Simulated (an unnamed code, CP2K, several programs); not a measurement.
Energy against volume for In3P2N, ordered on the zincblende lattice (P3m1) with 6 atoms a cell, at fixed shape and fractional coordinates, computed by several methods (PBE and r2SCAN, where shown, with plane waves in the unnamed code); the cell shown is that of r2SCAN. With free coordinates or axes held, a curve is too stiff, and on another method's shape its minimum isn't the method's own volume. It is trigonal, P3m1 (No. 156); conventional cell a = 3.965 Å, c = 9.782 Å, 22.19 Å³ an atom. Around N lie 4 In at 2.17–2.36 Å; around P lie 4 In at 2.49–2.55 Å; around P lie 4 In at 2.49–2.53 Å; around In lie 3 N at 2.36 Å and 1 P at 2.55 Å; around In lie 4 P at 2.49–2.53 Å; around In lie 1 N at 2.17 Å and 3 P at 2.49 Å. (Calculated; spin-unpolarised; the phase may be known or hypothetical.) Energies count from each curve's lowest point; fits are third-order Birch-Murnaghan.

```xyz
6
Lattice="3.9645 0.0000 0.0000 -1.9823 3.4334 0.0000 0.0000 0.0000 9.7817" Properties=species:S:1:pos:R:3 pbc="T T T"
N     0.0000    0.0000    0.0024
P     0.0000    2.2889    3.1116
P     1.9823    1.1445    6.6240
In    0.0000    2.2889    0.5622
In    1.9823    1.1445    4.0928
In    0.0000    0.0000    7.6160
```

light PBE (260 eV, its own mesh), on the shape of the cell shown:

| V (Å³/atom) | E (meV/atom) |
| --- | --- |
| 20.416 | 69.19 |
| 21.303 | 30.14 |
| 22.191 | 0.00 |
| 23.079 | 3.00 |
| 23.966 | 10.42 |
| 24.854 | 33.91 |

The points scatter about a smooth fit, as a low cutoff and a light mesh can make them, so no fit is quoted.

**Question.** PBE, on the shape of its own relaxed cell, gives

| V (Å³/atom) | E (meV/atom) |
| --- | --- |
| 21.470 | 20.64 |
| 22.156 | 4.84 |
| 22.841 | 0.00 |
| 23.526 | 4.29 |
| 24.211 | 16.39 |

What equilibrium volume and bulk modulus follow?

**Answer.** V₀ = 22.84 Å³ an atom and B₀ = 71 GPa.

**Question.** PBE/DZVP (CP2K), on the shape of the cell shown, gives
```tsv
V (Å³/atom)	E (meV/atom)
19.528	162.50
20.859	54.58
22.191	5.99
23.522	0.00
24.854	24.65
```
What equilibrium volume and bulk modulus follow?

**Answer.** V₀ = 23.07 Å³ an atom and B₀ = 71 GPa.

r2SCAN, on the shape of its own relaxed cell:
```csv
V (Å³/atom),E (meV/atom)
20.859,22.98
21.525,5.40
22.191,0.00
22.857,4.90
23.522,18.50
```
V₀ = 22.19 Å³ an atom and B₀ = 82 GPa.

PBE/SZV (CP2K), on the shape of the cell shown:
```
V (Å³/atom)  E (meV/atom)
     19.528        261.49
     20.859        113.28
     22.191         32.35
     23.522          0.00
     24.854          2.83
```
V₀ = 24.05 Å³ an atom and B₀ = 67 GPa.

Wall-clock times with 6 atoms in the input, where recorded: PBE single point in the unnamed code (11 runs), 1.9 to 3.7 s each; r2SCAN single point in the unnamed code (5 runs), 7.4 to 8.3 s each. They ran on 2 threads of Arm Neoverse V2. The times give a sense of scale, and aren't a controlled comparison. The hosts were shared, so the times are rough. The unnamed code was a development build.
